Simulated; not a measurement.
Level of theory: DFT PBE, scalar-relativistic, plane waves, PAW. Settings: cutoff 420 eV, Γ-centred meshes spaced at most about 0.3 Å⁻¹, and about 0.25 Å⁻¹ or finer for metals (2π included), Gaussian smearing. No spin polarisation in the final relaxations.

Temperature and zero-point effects are left out.

Two relaxed structures of Zn3Cd2O5:

A. Space group Imm2 (No. 44), orthorhombic, a = 3.383 Å, b = 17.353 Å, c = 4.745 Å. Zn on a site of symmetry m is surrounded by 4 O at 1.98–2.02 Å; Zn on a site of symmetry mm2 is surrounded by 4 O at 2.00–2.03 Å; Cd has 4 O at 2.21 Å; O on a site of symmetry m is surrounded by 1 Zn at 1.98 Å and 3 Cd at 2.21 Å; O on a second site of symmetry m has 3 Zn at 2.00–2.02 Å and 1 Cd at 2.21 Å; 1 more site not described.

B. Space group I4/mmm (No. 139), tetragonal, a = 3.245 Å, c = 22.171 Å. Around Zn on a site of symmetry 4mm lie 1 O at 2.04 Å and 5 O at 2.18–2.29 Å; Zn on a site of symmetry 4/mmm has 2 O at 2.02 Å and 4 O at 2.29 Å; around Cd lie 5 O at 2.30–2.31 Å and 1 O at 2.54 Å; around O on a site of symmetry 4mm lie 1 Zn at 2.18 Å, 4 Cd at 2.30 Å and 1 Cd at 2.54 Å; around O on a second site of symmetry 4mm lie 1 Zn at 2.02 Å, 4 Zn at 2.29 Å and 1 Cd at 2.31 Å; 1 more site not described.

Question: Which is lower in energy, and by how much?

Answer: A is lower, by 108 meV/atom. A has Zn and Cd ordered on zinc blende sites, space group Imm2 (No. 44), 13.9 Å³/atom and a gap of 0.13 eV on its mesh; B has Zn and Cd ordered on rock salt sites, space group I4/mmm (No. 139), 11.7 Å³/atom and no gap. Counting O atoms around Cd and Zn (those within 1.25 times the shortest such distance or 1.15 times the sum of covalent radii, 1.27 where that leaves under three; a plus sign parts nearer from farther groups; a slash parts the counts of unlike sites), A has Zn 4, Cd 4 and B has Zn 2+4/6, Cd 5+1. The lower one is the more open, so pressure narrows the difference. Both come from invented guesses.

Kohn–Sham gaps at this level usually fall short of measured ones. The zero gap of I4/mmm may come from the functional, which often closes small gaps. Cells relaxed within their symmetry can be saddle points. The Imm2 cell of Zn3Cd2O5 came from shaking the I4/mmm one.

Time and hardware: of two of the runs behind this (PBE cell relaxation; inputs of 10 atoms), the shorter needed 3.6 min of wall time and the longer 11 min, on 4 threads of Intel Xeon at 2.5 GHz (Skylake/Cascade Lake). Launch command: `dft run input.yaml --threads 4 --pin off --max-ram 8192MiB --backend cpu --events-out ev --progress --plain --runs-dir out`. The hosts were shared, so the times are rough. The program was a development build.
